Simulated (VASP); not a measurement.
Wanted: the native input for a VASP 6.6.1 run.

```yaml
Task: single point
Functional: PBE
Dispersion: D3(BJ)
Potentials_or_basis: VASP PAW PBE potentials, release 64 (S, In_d)
Cutoff: 520 eV
k_mesh: 12 × 12 × 1
Occupations: gaussian, width 0.03 eV
Spin: no spin polarisation
Dipole_correction: yes
Further_INCAR_settings: ALGO = Fast; EDIFF = 1e-06; NBANDS = 27
```

The structure of InS lies in POSCAR:

```
InS
1.0
    3.8736717238      0.0000000000      0.0000000000
   -1.9368358619      3.3546981188      0.0000000000
    0.0000000000      0.0000000000     34.2000000026
S In
2 2
Direct
    0.6666666667      0.3333333333      0.2048480799
    0.6666666667      0.3333333333      0.3565554289
    0.3333333333      0.6666666667      0.2397848977
    0.3333333333      0.6666666667      0.3216186110
```

The cell was built by a generator and needn't be a form met in nature.

These files were run (other wordings do the same):

INCAR

```
SYSTEM = InS
PREC     = Accurate       ! precision mode
ENCUT    = 520            ! plane-wave cutoff, eV
EDIFF    = 1E-6           ! SCF threshold, eV
ISMEAR   = 0              ! smearing method
SIGMA    = 0.03           ! smearing width, eV
LREAL    = .FALSE.        ! projectors in reciprocal space
LASPH    = .TRUE.         ! aspherical terms in the spheres
NELM     = 100            ! most SCF steps
ALGO     = Fast           ! electronic algorithm
ISIF     = 2              ! what is computed and relaxed
LWAVE    = .FALSE.        ! write WAVECAR
LCHARG   = .FALSE.        ! write CHGCAR
LDIPOL   = .TRUE.       
IDIPOL   = 3            
DIPOL    = 0.5 0.5 0.281
GGA      = PE             ! functional
IVDW     = 12             ! dispersion correction
NBANDS   = 27             ! bands
```

KPOINTS

```
regular mesh
0
G
  12 12 1
  0 0 0
```

Potentials or basis: VASP PAW PBE potentials, release 64 (S, In_d).

Launch:

```sh
$ cat potpaw_PBE.64/S/POTCAR potpaw_PBE.64/In_d/POTCAR > POTCAR
$ mpirun -np 1 vasp_std > vasp.out
```

Results of the run:

```json
{
 "Largest force": "0.003 eV/Å",
 "Band gap on the k mesh": "1.87 eV, indirect (least direct gap 1.96 eV)",
 "Dispersion energy per atom": "-0.210 eV"
}
```

Caveat: spin-orbit coupling is left out, which moves the levels of the heavy elements.

Wall time 7.1 min on 1 thread of Intel(R) Xeon(R) Platinum 8488C (Sapphire Rapids), with other jobs on the host, peak memory 0.59 GiB.
